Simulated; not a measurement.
Method: DFT PBE, scalar-relativistic, plane waves, PAW. All cells share a 420 eV cutoff and Γ-centred k meshes spaced about 0.3 Å⁻¹ or finer (0.25 for metals, 2π included). Collinear spin in cells that started with moments and kept them past the coarse steps, no spin elsewhere.

Temperature and zero-point effects are left out. All come from trial cells, and lower structures may exist.

Problem. Order these relaxed structures of MoBr5 by energy, lowest first, with the energy over the lowest of them.
A.

Space group I4/m (No. 87). a = 8.912 Å, b = 8.912 Å, c = 5.236 Å, α = 90.00°, β = 90.00°, γ = 90.00°
| atom | site | symmetry | x | y | z |
| --- | --- | --- | --- | --- | --- |
| Mo | 2a | 4/m.. | 0.0000 | 0.0000 | 0.0000 |
| Br | 8h | m.. | 0.2355 | 0.4187 | 0.5000 |
| Br | 2b | 4/m.. | 0.0000 | 0.0000 | 0.5000 |

B.

Space group I4/mmm (No. 139). a = 10.783 Å, b = 10.783 Å, c = 5.260 Å, α = 90.00°, β = 90.00°, γ = 90.00°
| atom | site | symmetry | x | y | z |
| --- | --- | --- | --- | --- | --- |
| Mo | 2a | 4/mmm | 0.0000 | 0.0000 | 0.0000 |
| Br | 8h | m.2m | 0.8385 | 0.8385 | 0.0000 |
| Br | 2b | 4/mmm | 0.0000 | 0.0000 | 0.5000 |

C.

Space group C2/m (No. 12). a = 6.947 Å, b = 19.281 Å, c = 6.380 Å, α = 90.00°, β = 90.49°, γ = 90.00°
```csv
atom,site,symmetry,x,y,z
Mo,4h,2,0.5000,0.3933,0.5000
Br,8j,1,0.3475,0.3120,0.2612
Br,8j,1,0.7889,0.4042,0.2835
Br,4i,m,0.1417,0.0000,0.7225
```

D.

Space group P6_3/mmc (No. 194). a = 8.305 Å, b = 8.305 Å, c = 8.977 Å, α = 90.00°, β = 90.00°, γ = 120.00°
```
atom  site  symmetry       x       y       z
  Mo    2c      -6m2  0.3333  0.6667  0.2500
  Br    6h       mm2  0.6666  0.8333  0.2500
  Br    4f       3m. 0.3333  0.6667  0.9742
```

Solution. C (0 meV/atom), D (18 meV/atom), A (118 meV/atom), B (130 meV/atom). Forms: C C2/m, moments up to 0.7 μB; D P6_3/mmc, moments up to 0.7 μB; A I4/m, moments up to 0.7 μB; B I4/mmm, moments up to 0.7 μB. Counting Br atoms around Mo (those within 1.25 times the shortest such distance or 1.15 times the sum of covalent radii, 1.27 where that leaves under three; a plus sign parts nearer from farther groups): C has Mo 4+2; D has Mo 5; A has Mo 6; B has Mo 6.

The k mesh leaves some 4 meV/atom of noise in the energy of each metallic cell. No dispersion correction is applied, so the spacing and binding between layers, chains or molecules are poorly described (C2/m, P6_3/mmc, I4/m, I4/mmm), and this can change margins and order among such cells. The magnetic state reached may not be the lowest. Cells relaxed within their symmetry can be saddle points. Some candidate types were left out of the draw beforehand, so a known form may be missing.

Cost: 8 of the runs behind this (PBE cell relaxation; inputs of 6 to 12 atoms) took 14 s to 4.4 min of wall time each (median 98 s), on 1 to 4 threads of Intel Xeon 6975P-C (Granite Rapids). Launch command of the longest: `dft run input.yaml --threads 1 --pin off --max-ram 2560MiB --backend cpu --events-out ev --progress --plain --runs-dir out`. The hosts were shared with other jobs. The program was a development build.
